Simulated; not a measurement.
The elements of this relaxed trial crystal are hidden behind letters.

```
lattice vectors (Å)
  -1.6187    1.6187    9.1342
   1.6187   -1.6187    9.1342
   1.6187    1.6187   -9.1342
fractional positions
X 0.2863 0.2863 0.0000
X 0.7137 0.7137 0.0000
X 0.0000 0.0000 0.0000
X 0.4297 0.4297 0.0000
X 0.5703 0.5703 0.0000
Z 0.8582 0.8582 0.0000
Z 0.1418 0.1418 0.0000
```

Theory: DFT PBE, scalar-relativistic, plane waves, PAW. The final run on the 7-atom cell used 420 eV, a Γ-centred 14×14×14 mesh, 0.10 eV smearing and no spin polarisation.

```
Space group                                 : I4/mmm (No. 139)
Conventional cell                           : a = 3.237 Å, c = 18.268 Å
Volume per atom                             : 13.68 Å³
Density                                     : 5.76 g/cm³
Energy over the elements                    : −0.22 eV/atom
Gap on the 14×14×14 mesh of the 7-atom cell : 0 eV (a metal)
```

Energies are uncorrected and count from the elements' standard states at the same level.

Question: X is a p-block element of period 3 and Z is a d-block element of period 5. Which elements are they?

Answer: X = Si, Z = Mo, so the formula is Si5Mo2. Density times volume gives a mean mass of 5.76 × 13.68/1.6605 = 47.5 u per atom, and this set has 47.5 u. Si on a site of symmetry 4mm is surrounded by 5 Si at 2.62–2.65 Å, 5 Mo at 2.64 Å and 4 Si at 3.24 Å; Si on a site of symmetry 4/mmm has 2 Mo at 2.59 Å, 8 Si at 2.62 Å and 4 Si at 3.24 Å; Mo has 10 Si at 2.59–2.64 Å and 4 Mo at 3.24 Å; 1 more site not described. Other sets within the hints have nearly the same mass, so mass alone doesn't settle it; this one was computed.

A later test with randomly moved atoms ended 2 meV/atom lower, in C2/m at a loose tolerance, which is no clear verdict on its stability.

Wall time of the runs with 7 atoms in the input, where recorded: PBE single point, 25 s; PBE cell relaxation (2 runs), 32 s to 2 min each. They ran on one thread of Intel Xeon Platinum 8488C (Sapphire Rapids). Launch command: `dft run input.yaml --threads 1 --pin off --max-ram 2560MiB --backend cpu --events-out ev --progress --plain --runs-dir out`. Each time covers all that its run computed. The hosts were shared, and the program was a development build.
